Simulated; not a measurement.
A relaxation computed with an electronic-structure code, from input to last step.

```yaml
crystal:
  lattice:
    - [0.0, 3.2501529819, 3.2501529819]
    - [3.2501529819, 0.0, 3.2501529819]
    - [3.2501529819, 3.2501529819, 0.0]
  atoms:
    - { symbol: Ba, position: [0.0, 0.0, 0.0] }
    - { symbol: Ge, position: [0.75, 0.75, 0.75] }
basis:
  ecutwfc: 420
kpoints:
  mp_grid: { grid: [4, 4, 4] }
hamiltonian:
  xc: pbe
scf:
  occupations: { method: gaussian, width: 0.1 }
  lower_state_search: "off"
output:
  forces: true
  stress: true
  eigenvalues: true
relax:
  adjacent_minimum: "off"
  f_tol: 0.04
  max_steps: 70
  cell: { stress_tol: 0.4 }
```

```bash
dft run input.yaml --threads 1 --pin off --max-ram 2560MiB --backend cpu --events-out ev --progress --plain --runs-dir out
```

These are results of DFT PBE, scalar-relativistic, plane waves, PAW, not measurements.

Of 7 frames 6 are shown, positions in Å and forces in eV/Å; the SCF threshold varies from step to step. Steps run on the plane waves of an earlier cell, with a Pulay correction in the pressure. The basis is chosen afresh for the last frame, the zero of the energies, and at times for earlier ones too; energy and pressure step there, also at an unchanged geometry. Here that happened at step 5 (-15 meV/atom, 0.6 GPa); the frames before carry an error of that size.

```xyz
2
Lattice="0.0000 3.2502 3.2502 3.2502 0.0000 3.2502 3.2502 3.2502 0.0000" Properties=species:S:1:pos:R:3:forces:R:3 pbc="T T T" step=1 free_energy_over_end_meV_per_atom=514.97 pressure_GPa=13.15
Ba    0.0000    0.0000    0.0000    0.0000    0.0000    0.0000
Ge    4.8752    4.8752    4.8752    0.0000    0.0000    0.0000
2
Lattice="0.0000 3.4086 3.4086 3.4086 0.0000 3.4086 3.4086 3.4086 0.0000" Properties=species:S:1:pos:R:3:forces:R:3 pbc="T T T" step=2 free_energy_over_end_meV_per_atom=203.51 pressure_GPa=6.48
Ba    0.0000    0.0000    0.0000    0.0000    0.0000    0.0000
Ge    5.1129    5.1129    5.1129    0.0000    0.0000    0.0000
2
Lattice="0.0000 3.5704 3.5704 3.5704 0.0000 3.5704 3.5704 3.5704 0.0000" Properties=species:S:1:pos:R:3:forces:R:3 pbc="T T T" step=3 free_energy_over_end_meV_per_atom=49.68 pressure_GPa=2.22
Ba    0.0000    0.0000    0.0000    0.0000    0.0000    0.0000
Ge    5.3556    5.3556    5.3556    0.0000    0.0000    0.0000
2
Lattice="0.0000 3.6681 3.6681 3.6681 0.0000 3.6681 3.6681 3.6681 0.0000" Properties=species:S:1:pos:R:3:forces:R:3 pbc="T T T" step=4 free_energy_over_end_meV_per_atom=20.80 pressure_GPa=0.26
Ba    0.0000    0.0000    0.0000    0.0000    0.0000    0.0000
Ge    5.5022    5.5022    5.5022    0.0000    0.0000    0.0000
2
Lattice="0.0000 3.6681 3.6681 3.6681 0.0000 3.6681 3.6681 3.6681 0.0000" Properties=species:S:1:pos:R:3:forces:R:3 pbc="T T T" step=5 free_energy_over_end_meV_per_atom=6.14 pressure_GPa=0.84
Ba    0.0000    0.0000    0.0000    0.0000    0.0000    0.0000
Ge    5.5022    5.5022    5.5022    0.0000    0.0000    0.0000
2
Lattice="0.0000 3.7128 3.7128 3.7128 0.0000 3.7128 3.7128 3.7128 0.0000" Properties=species:S:1:pos:R:3:forces:R:3 pbc="T T T" step=7 free_energy_over_end_meV_per_atom=0.00 pressure_GPa=0.25
Ba    0.0000    0.0000    0.0000    0.0000    0.0000    0.0000
Ge    5.5692    5.5692    5.5692    0.0000    0.0000    0.0000
```

The start puts this composition into another compound's structure type, which needn't suit it. The cell swells from 34.3 to 51.2 Å³ an atom, so the end can be far from any stable crystal. At the end the space group is F-43m (tolerance 0.05 Å).

The run took 14 s on 1 thread of Arm Neoverse V1 (shared host), peak memory 0.35 GiB.

The k mesh is coarse.